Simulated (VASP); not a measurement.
Runs of VASP 6.6.1 on WSeS. The cell holds a sheet with vacuum, 3 atoms: a = 3.183 Å, b = 3.183 Å, c = 19.200 Å, α = 90.00°, β = 90.00°, γ = 120.00°. The cell was built by a generator and needn't be a form met in nature.

| task | level | spin | cell | k mesh | cutoff (eV) | dipole correction | grid for exact exchange (PRECFOCK) | screening parameter | exchange at q = 0 | gap on the mesh (eV) | largest force (eV/Å) |
| --- | --- | --- | --- | --- | --- | --- | --- | --- | --- | --- | --- |
| work function | PBEsol | off | P3m1, 56.14 Å³/atom | 12 × 12 × 1 | 520 | yes | - | - | - | 1.79 | 0.06 |
| work function | PBEsol | non-collinear, zero start, SOC | P3m1, 56.14 Å³/atom | 12 × 12 × 1 | 520 | yes | - | - | - | - | 0.09 |
| work function | HSE06 | off | P3m1, 56.14 Å³/atom | 6 × 6 × 1 | 520 | yes | Fast | 0.2 1/A | - | (a) | (b) |
| relaxation of cell and atoms | PBEsol+D3(BJ) | off | relaxed | 12 × 12 × 1 | 600 | no | - | - | - | 1.79 | - |
| work function | PBE0 | off | P3m1, 56.14 Å³/atom | 6 × 6 × 1 | 520 | yes | Fast | - | default | 3.06 | 0.18 |
| work function | r2SCAN | off | P3m1, 56.14 Å³/atom | 12 × 12 × 1 | 520 | yes | - | - | - | (c) | 0.17 |

Alike in all rows: potentials or basis VASP PAW PBE potentials, release 64 (S, W_sv, Se); smearing gaussian 0.03 eV.

Q: Fill in the values left out.

A: (a) 2.37; (b) 0.20; (c) 1.96.

Caveats: the PAW data sets were made with another functional, which shifts forces and pressure a little; spin-orbit coupling is left out, which moves the levels of the heavy elements (some runs).

A k mesh can miss the band edges, and rows without SOC leave out spin-orbit coupling on Se, W.

Run times: 6 timed runs behind this took 34 s to 4.4 min of wall time each (median 3.1 min), on 4 MPI ranks of Intel Xeon Platinum 8259CL (Skylake/Cascade Lake). For example: PBEsol+D3(BJ) cell relaxation, 3.5 min. Launch command of the longest: `mpirun -np 4 vasp_ncl > vasp.out`. The hosts were shared with other jobs.
